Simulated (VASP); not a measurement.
# RbCl in VASP 6.6.1, single-point calculation

INCAR

```
GGA = PE
ISPIN = 2
ISIF = 2
NBANDS = 20
SIGMA = 0.02
NSW = 0
LASPH = .TRUE.
MAGMOM = 2 2
ISMEAR = -1
IBRION = -1
NELM = 91
LCHARG = .FALSE.
LWAVE = .FALSE.
PREC = Single
EDIFF = 1E-7
ENCUT = 520
LREAL = .FALSE.
```

KPOINTS

```
KPOINTS created by Atomic Simulation Environment
0
Gamma
6 6 6
0 0 0
```

POSCAR

```
Rb Cl
 1.0000000000000000
    -0.0661162564000000    3.3058128186000002    3.3058128186000002
     3.3058128186000002   -0.0661162564000000    3.3058128186000002
     3.2396965621999998    3.2396965621999998    0.0000000000000000
 Rb  Cl
   1   1
Cartesian
  0.0000000000000000  0.0000000000000000  0.0000000000000000
  3.2396965621999989  3.2396965621999989  3.3058128185999998
```

The recommended PBE PAW datasets give the neutral cell 16 valence electrons.

Command

```
mpirun -np 1 vasp_std
```

OSZICAR

```
N       E                     dE             d eps       ncg     rms          rms(c)
DAV:   1     0.778019771144E+02    0.77802E+02   -0.69034E+03  3680   0.695E+02
DAV:   2     0.187969897353E+00   -0.77614E+02   -0.71322E+02  4856   0.143E+02
DAV:   3    -0.524072006960E+01   -0.54287E+01   -0.53931E+01  4644   0.348E+01
DAV:   4    -0.540361946109E+01   -0.16290E+00   -0.16280E+00  5344   0.562E+00
DAV:   5    -0.540459032052E+01   -0.97086E-03   -0.97085E-03  4644   0.452E-01    0.990E+00
DAV:   6    -0.658053000174E+01   -0.11759E+01   -0.69249E-01  4352   0.411E+00    0.335E+00
DAV:   7    -0.664708002294E+01   -0.66550E-01   -0.16693E-01  4012   0.199E+00    0.190E+00
DAV:   8    -0.665816744726E+01   -0.11087E-01   -0.26645E-02  4044   0.840E-01    0.104E+00
DAV:   9    -0.666535902532E+01   -0.71916E-02   -0.58918E-03  4172   0.453E-01    0.487E-01
DAV:  10    -0.666713029213E+01   -0.17713E-02   -0.19217E-03  4060   0.279E-01    0.146E-01
DAV:  11    -0.666766923707E+01   -0.53894E-03   -0.26350E-04  4192   0.104E-01    0.912E-02
DAV:  12    -0.666799292261E+01   -0.32369E-03   -0.17971E-04  4064   0.696E-02    0.367E-02
DAV:  13    -0.666807997754E+01   -0.87055E-04   -0.80797E-05  4156   0.501E-02    0.616E-03
DAV:  14    -0.666808220320E+01   -0.22257E-05   -0.27114E-06  4536   0.103E-02    0.295E-03
DAV:  15    -0.666808404123E+01   -0.18380E-05   -0.20860E-06  4088   0.794E-03    0.173E-03
DAV:  16    -0.666808422903E+01   -0.18780E-06   -0.19167E-07  4192   0.261E-03    0.686E-04
DAV:  17    -0.666808430271E+01   -0.73682E-07   -0.29158E-08  3480   0.991E-04
   1 F= -.66680843E+01 E0= -.66680843E+01  d E =-.110353E-10  mag=    -0.0000
```

Standard output (part)

```
POSCAR found type information on POSCAR RbCl
 POSCAR found :  2 types and       2 ions
 LDA part: xc-table for (Slater+PW92), standard interpolation
 POSCAR, INCAR and KPOINTS ok, starting setup
 WAVECAR not read
 entering main loop
```

It converged. Results: pressure 0.6 GPa; magnetic moment of the cell 0.00 μB.

On sound settings PBE gives a gap of 4.92 eV on its mesh and a pressure of 0.6 GPa for the intended cell.

The run took about 2.1 min on one core of a shared host (Intel Xeon Platinum 8488C) and held 0.2 GiB at most.
